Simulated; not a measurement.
**What DFT gives for EuCl$_{2}$**

```yaml
crystal:
  lattice:
    - [0.00000, 3.44912, 3.44912]
    - [3.44912, 0.00000, 3.44912]
    - [3.44912, 3.44912, 0.00000]
  atoms:
    - { symbol: Eu, position: [0.00000, 0.00000, 0.00000] }
    - { symbol: Cl, position: [0.25000, 0.25000, 0.25000] }
    - { symbol: Cl, position: [0.75000, 0.75000, 0.75000] }
```

Single point with r2SCAN, collinear spin. Cutoff 500 eV, PAW datasets, 6×6×6 Γ-centred k mesh, fermi-dirac filling (width 0.0174 eV).

Magnetic state (reached from a saved solution, and it need not be the lowest): Eu1 up.

- Formation energy: -2.76 eV an atom against the elements' usual phases (free molecules for gases, crystals otherwise, with no correction for O₂ or N₂), so it is bound against them; other compounds may still compete. Relaxing would lower it.
- Moments: Eu1 +6.97 μB of spin moment in Bader basins; net size 7.00 μB a cell.
- Stress: The pressure is 0.8 GPa (compression positive), so with the atoms held at these fractions the cell would first expand.
- Electronic structure: The gap is 1.37 eV, direct at the points sampled.

Origin: a known structure type with other elements, at an estimated volume, so it need not be a known compound. Caveats: f shells without a U or exact exchange are poorly placed.

Time and hardware: the run behind this (3 atoms in its input) took 42 s of wall time on one thread (processor not recorded). The program was a development build.
